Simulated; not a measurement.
**Is this TaRu₂ structure a true minimum?**

The structure comes from a generated guess, relaxed at this level; another structure or a mixture of phases may lie lower.

Level of theory: DFT PBE, scalar-relativistic, plane waves, PAW. Settings: cutoff 420 eV, Γ-centred mesh 12×12×12 on the computed 6-atom cell, Gaussian smearing of 0.10 eV; no spin polarisation.

The cell below (6 atoms, space group R32 (No. 155)) is relaxed within its symmetry.

```
Ta Ru
1.0
     2.43793    1.40754    4.42693
    -2.43793    1.40754    4.42693
     0.00000   -2.81508    4.42693
Ta Ru
2 4
Direct
  0.15971 0.15971 0.15971
  0.84029 0.84029 0.84029
  0.50000 0.50000 0.50000
  0.34668 0.00000 0.65332
  0.65332 0.34668 0.00000
  0.00000 0.65332 0.34668
```

For the test a repeat of it with 12 atoms (edges 4.88, 5.25, 8.45 Å) was strained at random (σ = 1.5 % a component), the atoms were moved at random (σ = 0.05 Å), and all was relaxed again on a coarse 6×6×4 mesh (in the run’s order of axes) with 0.20 eV smearing, with no symmetry imposed.

Spin–orbit coupling, which can matter for Ta, is left out.

Q: Is the structure stable against such a distortion?

A: It returns, within 1 meV/atom of the unmoved cell on that mesh and with the same symmetry when read at 0.1 Å. So it is stable against the distortions that fit this cell and that this random move excites. Modes that don't fit the cell aren't tested.

Wall time of the runs, where recorded: PBE single point (12 atoms), 34 s; PBE cell relaxation (2 runs, 6 to 12 atoms), 3.3 to 7.8 min each. They ran on 4 threads of Intel Xeon at 2.5 GHz (Skylake/Cascade Lake). Launch command: `dft run input.yaml --threads 4 --pin off --max-ram 8192MiB --backend cpu --events-out ev --progress --plain --runs-dir out`. This isn't a like-for-like benchmark. The hosts were shared with other jobs. The program was a development build.
